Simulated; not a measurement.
Level of theory: DFT, PBE, scalar-relativistic, no spin polarisation; plane waves to 420 eV with PAW datasets, 12×12×12 k-mesh, Gaussian smearing of 0.05 eV. The datasets are the program's generated set soft_2.

A compound XC2 has these computed properties.

```yaml
Space_group: I4/mmm (No. 139)
Conventional_cell: a = 4.392 Å, b = 4.392 Å, c = 7.236 Å, α = 90.00°, β = 90.00°, γ = 90.00°
Volume: 23.27 Å³/atom
Band_gap: 1.63 eV
Smallest_direct_gap: 2.33 eV
Formation_energy_from_the_elements_0_K_uncorrected: 0.07 eV/atom (unstable against the elements)
Bulk_modulus_Birch–Murnaghan: 40 GPa
Pressure_derivative_B0′: 4.7
Elastically_stable: no (eigenvalue of -10.1 GPa)
```

Sites: X on 2a, C on 4e.

Q: Which element is X?
A. Cs
B. La
C. Ba
D. Ce

A: C. X is Ba, so the compound is BaC2.

The cell came from substitution into a structure type; whether the compound takes it is for experiment to say.

Kohn–Sham gaps of semilocal functionals lie under measured ones, often by a third or more. These numbers lack spin–orbit coupling.

Wall times with 3 atoms in the input, where recorded: PBE fixed-volume relaxation (7 runs), 29 to 36 s each; PBE single point, 40 s; PBE elastic-constant run, 6.5 min. They ran on 2 threads of Arm Neoverse V1. This isn't a like-for-like benchmark. The hosts were shared, so the times are rough. The program was a development build.
